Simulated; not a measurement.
Computed with DFT PBE, scalar-relativistic, plane waves, PAW. All cells share a 420 eV cutoff and Γ-centred k meshes spaced at most about 0.3 Å⁻¹ (about 0.25 or finer for metals, 2π included). No spin polarisation.

These are static total energies at zero pressure.

Question: Order these relaxed structures of CsSi₂ by energy, lowest first, with the energy over the lowest of them.
A.

Space group Immm (No. 71). a = 3.396 Å, b = 6.858 Å, c = 9.623 Å, α = 90.00°, β = 90.00°, γ = 90.00°
```csv
atom,site,symmetry,x,y,z
Cs,2a,mmm,0.0000,0.0000,0.0000
Si,4i,mm2,0.5000,0.5000,0.1143
```

B.

Space group P-6m2 (No. 187). a = 6.372 Å, b = 6.372 Å, c = 4.479 Å, α = 90.00°, β = 90.00°, γ = 120.00°
| atom | site | symmetry | x | y | z |
| --- | --- | --- | --- | --- | --- |
| Cs | 1a | -6m2 | 0.0000 | 0.0000 | 0.0000 |
| Si | 2i | 3m. | 0.6667 | 0.3333 | 0.2504 |

Answer: B (0 meV/atom), A (186 meV/atom). Counting Si atoms around Cs (those within 1.25 times the shortest such distance or 1.15 times the sum of covalent radii): B has Cs 6; A has Cs 10. B holds Si–Si chains (shortest 2.24 Å); A holds Si–Si pairs (shortest 2.20 Å). Both come from invented guesses. Even the lowest of the cells shown lies +0.57 eV/atom against the elements.

Cells relaxed within their symmetry can be saddle points. Some structure types and database cells were kept out of the candidates from the start, so a known form may be missing.
